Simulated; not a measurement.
# Calculated coordination and ¹³³Cs quadrupole coupling for Cs2WS4

Cell: a measured structure from the Crystallography Open Database (COD) whose atoms were relaxed with PBE, the cell held.

```cif
data_Cs2WS4
_symmetry_space_group_name_H-M 'Pnma'
_symmetry_Int_Tables_number 62
_cell_length_a 10.0579
_cell_length_b 7.2362
_cell_length_c 12.7740
_cell_angle_alpha 90.000
_cell_angle_beta 90.000
_cell_angle_gamma 90.000
loop_
_atom_site_label
_atom_site_type_symbol
_atom_site_symmetry_multiplicity
_atom_site_Wyckoff_symbol
_atom_site_fract_x
_atom_site_fract_y
_atom_site_fract_z
Cs1 Cs 4 c 0.5360 0.2500 0.1686
Cs5 Cs 4 c 0.8421 0.2500 0.8968
W W 4 c 0.7522 0.2500 0.5781
S13 S 4 c 0.7087 0.2500 0.4092
S17 S 4 c 0.9690 0.2500 0.6058
S21 S 8 d 0.6631 0.0027 0.6493
```

One atom of each set is listed.

Level of theory: DFT, r2SCAN, plane waves and PAW, scalar-relativistic, 500 eV cutoff, Γ-centred 3×4×3 k-points, Fermi–Dirac smearing 0.02 eV.

Q(¹³³Cs) = -3.430 mb.

Question: Rank these Cs sites by |C_Q|, smallest first.
A. Cs1: 9 S at 3.44–3.71 Å
B. Cs5: 11 S at 3.66–4.44 Å; also 4 W at 4.14–4.40 Å, 3 Cs at 4.64–4.81 Å

Answer: B (0.132 MHz, η = 0.70), A (0.362 MHz, η = 0.04).

At Cs1 V_zz points along its shortest bond, to S (within 10°). Like point charges on the first shell alone (each adding as 1/d³) would give the same order.

The largest force is 0.3 eV/Å, so the atoms aren't at the calculated equilibrium and relaxing them would move these values. Without spin–orbit coupling (the program notes it for Cs) the gradients can shift by some per cent, and by up to a factor of two, as the program warns.

Timing: the run behind this (28 atoms in its input) needed 3.5 min of wall time on one thread of Intel Xeon 6975P-C (Granite Rapids). Command: `dft run input.yaml --threads 1 --pin off --max-ram 3072MiB --backend cpu --events-out ev --progress --plain --runs-dir out`. The host was shared with other jobs. The program was a development build.
